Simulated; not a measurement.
Method: DFT PBE, scalar-relativistic, plane waves, PAW. All cells share a 420 eV cutoff and Γ-centred k meshes spaced at most about 0.3 Å⁻¹ (2π included). No spin polarisation.

Temperature and zero-point effects are left out.

Two relaxed structures of MgZn₂O₃:

A.

```cif
data_structure
_symmetry_space_group_name_H-M 'Cmc2_1'
_symmetry_Int_Tables_number 36
_cell_length_a 9.8472
_cell_length_b 5.6854
_cell_length_c 5.2621
_cell_angle_alpha 90.000
_cell_angle_beta 90.000
_cell_angle_gamma 90.000
_cell_volume 294.60
loop_
_atom_site_label
_atom_site_type_symbol
_atom_site_symmetry_multiplicity
_atom_site_Wyckoff_symbol
_atom_site_fract_x
_atom_site_fract_y
_atom_site_fract_z
_atom_site_occupancy
Mg1 Mg 4 a 0.50000 0.16855 0.50112 1
Zn1 Zn 8 b 0.33335 0.33204 0.99847 1
O1 O 8 b 0.33430 0.33352 0.38096 1
O2 O 4 a 0.50000 0.16280 0.88003 1
```

B.

```cif
data_structure
_symmetry_space_group_name_H-M 'P6_3mc'
_symmetry_Int_Tables_number 186
_cell_length_a 3.2912
_cell_length_b 3.2912
_cell_length_c 15.7094
_cell_angle_alpha 90.000
_cell_angle_beta 90.000
_cell_angle_gamma 120.000
_cell_volume 147.37
loop_
_atom_site_label
_atom_site_type_symbol
_atom_site_symmetry_multiplicity
_atom_site_Wyckoff_symbol
_atom_site_fract_x
_atom_site_fract_y
_atom_site_fract_z
_atom_site_occupancy
Mg1 Mg 2 b 0.33333 0.66667 0.99824 1
Zn1 Zn 2 b 0.33333 0.66667 0.66647 1
Zn2 Zn 2 b 0.66667 0.33333 0.83421 1
O1 O 2 b 0.33333 0.66667 0.12577 1
O2 O 2 b 0.33333 0.66667 0.79450 1
O3 O 2 b 0.66667 0.33333 0.96181 1
```

Task: Which placement of the atoms is lower in energy, and by how much?

Result: A is lower, by 3 meV/atom. The two share one framework of sites and differ in which element sits where. A has Mg and Zn ordered on wurtzite sites, space group Cmc2_1 (No. 36), 12.3 Å³/atom and a gap of 1.62 eV on its mesh; B has Mg and Zn ordered on wurtzite sites, space group P6_3mc (No. 186), 12.3 Å³/atom and a gap of 1.35 eV. Counting O atoms around Mg and Zn (those within 1.25 times the shortest such distance or 1.15 times the sum of covalent radii), A and B both have Mg 4, Zn 4. Both come from invented guesses.

Kohn–Sham gaps at this level usually fall short of measured ones. Cells relaxed within their symmetry can be saddle points.
